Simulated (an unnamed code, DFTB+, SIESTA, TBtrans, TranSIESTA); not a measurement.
# Green-function transport: diisocyanobenzene between two C chains (relaxed at zero bias, lead layers held), part 5 of 6

Which level of theory is enough for the transmission of diisocyanobenzene between two C chains (relaxed at zero bias, lead layers held)? The current runs along the third cell vector; the first and last atoms are layers of the leads.

SIESTA 5.4.2, the unnamed code, TranSIESTA 5.4.2, TBtrans 5.4.2 and DFTB+ 25.1 with libNEGF; PBE, numerical atomic orbitals (DZP), PseudoDojo norm-conserving files converted to PSML; other levels are named step by step (the session's first sound run).

So far, transmission at the Fermi level: step 3 (the same cell by plane waves, PBE) 0.610; step 6 (TBtrans, PBE PseudoDojo norm-conserving, case PBE, DZP) 0.590; step 8 (TBtrans, PBE PseudoDojo norm-conserving, case basis SZP) 0.592. Also open channels of the lead: step 6 2.00; step 8 2.00.

### Step 10. T(E) at 0 V, case DFTB, mio

Level of this step: DFTB with the mio-1-1 Slater-Koster set, self-consistent charges, non-equilibrium Green functions with a Poisson solver (DFTB+).

Changed here: DFTB, mio. A cheaper Hamiltonian on the same geometry shows what the approximation costs. The hoppings are cut so that a layer touches its neighbours alone. The energy range is centred on the contact run's Fermi level.

dftb_in.hsd

```
Geometry = GenFormat {
  <<< "geo.gen"
}
Transport {
  Device {
    AtomRange = 1 30
    FirstLayerAtoms = 1 7 25
  }
  Contact {
    Id = "source"
    AtomRange = 31 42
    Potential [eV] = 0
    Temperature [K] = 300
  }
  Contact {
    Id = "drain"
    AtomRange = 43 54
    Potential [eV] = 0
    Temperature [K] = 300
  }
  Task = UploadContacts {}
}
Hamiltonian = DFTB {
  SCC = Yes
  SccTolerance = 1e-05
  MaxSccIterations = 250
  Mixer = Broyden {
    MixingParameter = 0.05
  }
  SlaterKosterFiles = Type2FileNames {
    Prefix = "skf/"
    Separator = "-"
    Suffix = ".skf"
  }
  MaxAngularMomentum {
    C = "p"
    N = "p"
    H = "s"
  }
  TruncateSKRange = {
    SKMaxDistance [Angstrom] = 5.76
    HardCutoff = Yes
  }
  Filling = Fermi {
    Temperature [K] = 300
  }
  Electrostatics = Poisson {
    PoissonBox [Angstrom] = 18.38 14.00 30.00
    MinimalGrid [Angstrom] = 0.5 0.5 0.5
    PoissonAccuracy = 1e-6
    SavePotential = Yes
  }
  Solver = GreensFunction {
    Delta = 1e-05
    ContourPoints = 20 20
    LowestEnergy [eV] = -40.0
    RealAxisStep [eV] = 0.02
    EnclosedPoles = 3
  }
}
Analysis {
  TunnelingAndDos {
    EnergyRange [eV] = -6.9659 -2.9659
    EnergyStep [eV] = 0.025
    Delta = 1e-05
    Region {
      Atoms = 7:24
      Label = "channel"
    }
  }
}
ParserOptions {
  ParserVersion = 14
}
```

geo.gen

```
54 C
  C N H
   1 1     5.408008     4.500000     0.640000
   2 1     5.408008     4.500000     1.920000
   3 1     5.408008     4.500000     3.200000
   4 1     5.408008     4.500000     4.480000
   5 1     5.408008     4.500000     5.760000
   6 1     5.408008     4.500000     7.040000
   7 1     5.408008     4.500000     8.353635
   8 1     5.408008     4.500000     9.660385
   9 1     5.408008     4.499999    10.976126
  10 2     5.408008     4.499999    12.201990
  11 1     5.408009     4.499999    13.558008
  12 3     7.596626     4.500005    13.735764
  13 3     3.219394     4.499996    13.735765
  14 1     6.641532     4.500000    14.298170
  15 1     4.174487     4.499998    14.298172
  16 1     6.641532     4.499997    15.697554
  17 1     4.174488     4.500000    15.697556
  18 3     7.596625     4.499995    16.259959
  19 3     3.219395     4.500004    16.259962
  20 1     5.408011     4.499998    16.437721
  21 2     5.408012     4.499998    17.793696
  22 1     5.408010     4.499999    19.019651
  23 1     5.408008     4.500000    20.335314
  24 1     5.408008     4.500000    21.642092
  25 1     5.408008     4.500000    22.955723
  26 1     5.408008     4.500000    24.235723
  27 1     5.408008     4.500000    25.515723
  28 1     5.408008     4.500000    26.795723
  29 1     5.408008     4.500000    28.075723
  30 1     5.408008     4.500000    29.355723
  31 1     5.408008     4.500000    -7.040000
  32 1     5.408008     4.500000    -5.760000
  33 1     5.408008     4.500000    -4.480000
  34 1     5.408008     4.500000    -3.200000
  35 1     5.408008     4.500000    -1.920000
  36 1     5.408008     4.500000    -0.640000
  37 1     5.408008     4.500000   -14.720000
  38 1     5.408008     4.500000   -13.440000
  39 1     5.408008     4.500000   -12.160000
  40 1     5.408008     4.500000   -10.880000
  41 1     5.408008     4.500000    -9.600000
  42 1     5.408008     4.500000    -8.320000
  43 1     5.408008     4.500000    30.635723
  44 1     5.408008     4.500000    31.915723
  45 1     5.408008     4.500000    33.195723
  46 1     5.408008     4.500000    34.475723
  47 1     5.408008     4.500000    35.755723
  48 1     5.408008     4.500000    37.035723
  49 1     5.408008     4.500000    38.315723
  50 1     5.408008     4.500000    39.595723
  51 1     5.408008     4.500000    40.875723
  52 1     5.408008     4.500000    42.155723
  53 1     5.408008     4.500000    43.435723
  54 1     5.408008     4.500000    44.715723
```

On the command line:

```console
$ OMP_NUM_THREADS=2 dftb+ > mio11.v0.out
```

The log of the run:

```text
|  DFTB+ development version (commit: a23bfb2)
[...]
WARNING!
-> Missing Fermi level - required to be set in solver block or read from a contact shift file
[...]
WARNING!
-> Missing Fermi level - required to be set in solver block or read from a contact shift file
[...]
WARNING!
-> Artificially truncating the SK table, this is normally a bad idea!
[...]
(negf_init) CONTACT INFO #1 "source"
[...]
Potential (with built-in):          0.0000000000 H            0.0000 eV
[...]
iSCC Total electronic   Diff electronic      SCC error
   17   -0.49801299E+02    0.20188362E-04    0.33436443E-04
[...]
Number of cycles executed =  3/ 60
[...]
iSCC Total electronic   Diff electronic      SCC error
   18   -0.49801291E+02    0.97011909E-05    0.12963673E-04
[...]
Number of cycles executed =  3/ 60
[...]
iSCC Total electronic   Diff electronic      SCC error
[...]
19   -0.49801288E+02    0.73754565E-05    0.19215270E-05
[...]
Total Energy:                      -46.9403629495 H        -1277.3123 eV
[...]
CALCULATION OF COHERENT TRANSMISSION: 161 points  parallelized on 1 processes
  contacts:   1  2 current:    0.00000E+00 A
```

One spin. Table of transmission by energy, zero at the Fermi level:

| energy (eV) | transmission |
| --- | --- |
| -2.000 | 0.717 |
| -1.900 | 0.648 |
| -1.800 | 0.585 |
| -1.700 | 0.529 |
| -1.600 | 0.482 |
| -1.500 | 0.443 |
| -1.400 | 0.412 |
| -1.300 | 0.389 |
| -1.200 | 0.372 |
| -1.100 | 0.360 |
| -1.000 | 0.354 |
| -0.900 | 0.352 |
| -0.800 | 0.354 |
| -0.700 | 0.359 |
| -0.600 | 0.368 |
| -0.500 | 0.379 |
| -0.400 | 0.393 |
| -0.300 | 0.409 |
| -0.200 | 0.426 |
| -0.100 | 0.444 |
| 0.000 | 0.462 |
| 0.100 | 0.481 |
| 0.200 | 0.501 |
| 0.300 | 0.520 |
| 0.400 | 0.539 |
| 0.500 | 0.559 |
| 0.600 | 0.579 |
| 0.700 | 0.599 |
| 0.800 | 0.620 |
| 0.900 | 0.642 |
| 1.000 | 0.665 |
| 1.100 | 0.688 |
| 1.200 | 0.713 |
| 1.300 | 0.738 |
| 1.400 | 0.764 |
| 1.500 | 0.790 |
| 1.600 | 0.816 |
| 1.700 | 0.842 |
| 1.800 | 0.867 |
| 1.900 | 0.891 |
| 2.000 | 0.914 |

The conductance is 0.462 G0, 22 % under that of the case PBE, DZP.

### Step 11. Transmission at zero bias, case DFTB without charge response

This step: DFTB with the cp2k-nonscc Slater-Koster set, no charge response, Green functions (DFTB+ 25.1 with libNEGF).

Changed here: DFTB without charge response. A cheaper Hamiltonian on the same geometry shows what the approximation costs. The hoppings are cut so that a layer touches its neighbours alone. The energy range is centred on the contact run's Fermi level.

dftb_in.hsd

```
Geometry = GenFormat {
  <<< "geo.gen"
}
Transport {
  Device {
    AtomRange = 1 30
    FirstLayerAtoms = 1 7 25
  }
  Contact {
    Id = "source"
    AtomRange = 31 42
    Potential [eV] = 0
    Temperature [K] = 300
  }
  Contact {
    Id = "drain"
    AtomRange = 43 54
    Potential [eV] = 0
    Temperature [K] = 300
  }
  Task = UploadContacts {}
}
Hamiltonian = DFTB {
  SCC = No
  SlaterKosterFiles = Type2FileNames {
    Prefix = "skf/"
    Separator = "-"
    Suffix = ".skf"
  }
  MaxAngularMomentum {
    C = "p"
    N = "p"
    H = "s"
  }
  PolynomialRepulsive = SetForAll { Yes }
  TruncateSKRange = {
    SKMaxDistance [Angstrom] = 5.76
    HardCutoff = Yes
  }
  Filling = Fermi {
    Temperature [K] = 300
  }
  Solver = TransportOnly {}
}
Analysis {
  TunnelingAndDos {
    EnergyRange [eV] = -7.0591 -3.0591
    EnergyStep [eV] = 0.025
    Delta = 1e-05
    Region {
      Atoms = 7:24
      Label = "channel"
    }
  }
}
ParserOptions {
  ParserVersion = 14
}
```

geo.gen is that of step 10.

On the command line:

```console
$ OMP_NUM_THREADS=2 dftb+ > cp2knonscc.v0.out
```

The log of the run:

```text
|  DFTB+ development version (commit: a23bfb2)
[...]
WARNING!
-> Missing Fermi level - required to be set in solver block or read from a contact shift file
[...]
WARNING!
-> Missing Fermi level - required to be set in solver block or read from a contact shift file
[...]
WARNING!
-> Artificially truncating the SK table, this is normally a bad idea!
[...]
(negf_init) CONTACT INFO #1 "source"
[...]
(negf_init) CONTACT INFO #2 "drain"
[...]
Number of poles:            3
[...]
Mode:                        Static calculation
Self consistent charges:     No
[...]
Electronic solver:           Transport Only (no energies)
[...]
Included shells:             C:  s, p
                             N:  s, p
                             H:  s
[...]
***  Geometry step: 0
[...]
Number of PLs: 3
[...]
CALCULATION OF COHERENT TRANSMISSION: 161 points  parallelized on 1 processes
  contacts:   1  2 current:    0.00000E+00 A
```

One spin. The transmission by energy, zero at the Fermi level:

energy (eV), transmission and a bar from the least value:
```
   -2.000       0.88 #########################
   -1.900       0.93 ###########################
   -1.800       0.97 ############################
   -1.700       0.99 ##############################
   -1.625       1.00 ##############################
   -1.600       1.00 ##############################
   -1.500       0.99 #############################
   -1.400       0.95 ############################
   -1.300       0.89 #########################
   -1.200       0.83 ######################
   -1.100       0.75 ###################
   -1.000       0.68 ###############
   -0.900       0.62 ############
   -0.800       0.56 ##########
   -0.700       0.52 ########
   -0.600       0.48 ######
   -0.500       0.44 ####
   -0.400       0.42 ###
   -0.300       0.40 ##
   -0.200       0.38 #
   -0.100       0.37 #
    0.000       0.36 
    0.100       0.35 
    0.200       0.35 
    0.300       0.35 
    0.400       0.36 
    0.500       0.36 
    0.600       0.37 #
    0.700       0.38 #
    0.800       0.39 ##
    0.900       0.41 ###
    1.000       0.43 ###
    1.100       0.45 ####
    1.200       0.47 #####
    1.300       0.49 ######
    1.400       0.51 #######
    1.500       0.54 ########
    1.600       0.56 ##########
    1.700       0.59 ###########
    1.800       0.61 ############
    1.900       0.64 #############
    2.000       0.67 ###############
```

The conductance is 0.359 G0, 0.61 times that of the case PBE, DZP.

### Step 12. The junction as a periodic cell, case GFN1-xTB

This step: GFN1-xTB Hamiltonian of the periodic cell between leads' self-energies (DFTB+ 25.1).

Changed here: GFN1-xTB. A cheaper Hamiltonian on the same geometry shows what the approximation costs. The periodic cell gives self-consistent charges, from which the Hamiltonian is then written out; one principal layer of the lead was run in the same way.

dftb_in.hsd

```
Geometry = GenFormat {
  <<< "geo.gen"
}
Hamiltonian = xTB {
  Method = "GFN1-xTB"
  SccTolerance = 1e-06
  MaxSccIterations = 300
  Mixer = Broyden {
    MixingParameter = 0.1
  }
  Filling = Fermi {
    Temperature [K] = 300
  }
  KPointsAndWeights = SupercellFolding {
    1 0 0
    0 1 0
    0 0 2
    0.0 0.0 0.0
  }
}
Options {
  WriteChargesAsText = Yes
}
Analysis {
  MullikenAnalysis = Yes
  PrintForces = Yes
}
ParserOptions {
  ParserVersion = 14
}
```

geo.gen

```
30 S
  C N H
   1 1     5.408008     4.500000     0.640000
   2 1     5.408008     4.500000     1.920000
   3 1     5.408008     4.500000     3.200000
   4 1     5.408008     4.500000     4.480000
   5 1     5.408008     4.500000     5.760000
   6 1     5.408008     4.500000     7.040000
   7 1     5.408008     4.500000     8.353635
   8 1     5.408008     4.500000     9.660385
   9 1     5.408008     4.499999    10.976126
  10 2     5.408008     4.499999    12.201990
  11 1     5.408009     4.499999    13.558008
  12 3     3.219394     4.499996    13.735765
  13 3     7.596626     4.500005    13.735764
  14 1     6.641532     4.500000    14.298170
  15 1     4.174487     4.499998    14.298172
  16 1     6.641532     4.499997    15.697554
  17 1     4.174488     4.500000    15.697556
  18 3     7.596625     4.499995    16.259959
  19 3     3.219395     4.500004    16.259962
  20 1     5.408011     4.499998    16.437721
  21 2     5.408012     4.499998    17.793696
  22 1     5.408010     4.499999    19.019651
  23 1     5.408008     4.500000    20.335314
  24 1     5.408008     4.500000    21.642092
  25 1     5.408008     4.500000    22.955723
  26 1     5.408008     4.500000    24.235723
  27 1     5.408008     4.500000    25.515723
  28 1     5.408008     4.500000    26.795723
  29 1     5.408008     4.500000    28.075723
  30 1     5.408008     4.500000    29.355723
  0.0 0.0 0.0
  10.816016 0.000000 0.000000
  0.000000 9.000000 0.000000
  0.000000 0.000000 29.995723
```

On the command line:

```console
$ OMP_NUM_THREADS=2 dftb+ > dftb.out
```

The log of the run:

```text
|  DFTB+ development version (commit: a23bfb2)
[...]
WARNING!
-> Dipole printed for extended system : value printed is not well defined
[...]
Mode:                        Static calculation
Self consistent charges:     Yes
SCC-tolerance:                 0.100000E-05
Max. scc iterations:                    300
[...]
Electronic solver:           Relatively robust
Mixer:                       Broyden mixer
[...]
-> parametrization:          GFN1-xTB
-> repulsion:                Yes
-> dispersion:               Yes
-> halogen bonding:          Yes
-> electrostatics:           Yes
   -> isotropic:             Yes
   -> anisotropic:           No
   -> third-order:           Yes
[...]
Included shells:             C:  s, p
                             N:  s, p
                             H:  s, s2
[...]
***  Geometry step: 0
 iSCC Total electronic   Diff electronic      SCC error
    1   -0.60000059E+02    0.00000000E+00    0.11505166E+01
    2   -0.60053384E+02   -0.60000059E+02    0.10404461E+01
    3   -0.59951770E+02   -0.53325315E-01    0.82617593E+00
    4   -0.60035987E+02    0.10161431E+00    0.57023570E+00
    5   -0.60101203E+02   -0.84217545E-01    0.76801023E-01
    6   -0.60104026E+02   -0.65216407E-01    0.16584583E-01
    7   -0.60104589E+02   -0.28223754E-02    0.13690383E-01
    8   -0.60104611E+02   -0.56297082E-03    0.10992599E-01
    9   -0.60104651E+02   -0.22127392E-04    0.17367027E-02
   10   -0.60104651E+02   -0.39634099E-04    0.29895981E-02
   11   -0.60104652E+02   -0.64742731E-06    0.18868875E-02
   12   -0.60104653E+02   -0.10435158E-05    0.47469131E-03
   13   -0.60104653E+02   -0.57887924E-06    0.44746411E-03
   14   -0.60104653E+02    0.15632438E-08    0.31603373E-03
   15   -0.60104653E+02    0.18730731E-07    0.15049342E-03
   16   -0.60104653E+02   -0.22777456E-07    0.91783072E-04
   17   -0.60104653E+02   -0.15372059E-07    0.49569805E-05
   18   -0.60104653E+02    0.41993857E-08    0.23245549E-05
   19   -0.60104653E+02    0.20275337E-09    0.10824943E-05
[...]
20   -0.60104653E+02   -0.55258909E-10    0.18009634E-06
Total Energy:                      -58.7233899924 H        -1597.9447 eV
Extrapolated to 0K:                -58.7240747528 H        -1597.9634 eV
Total Mermin free energy:          -58.7247595131 H        -1597.9820 eV
```

Numbers from this step:

```yaml
fermi_energy: -9.793 eV
```

[end of part 5 of 6]

[Logs are printed without paths, hosts, clocks, repeated set-up lines and the standing remarks that a program may print on its own settings, such as how far it seeks lower states.]

[Hosts, paths, dates, database ids (printed as entryN), source tags and the programs' standing remarks are cut or masked in the printed files.]

[The hand estimate by Mott's formula is printed only where it lies within 25 % of the full integral.]
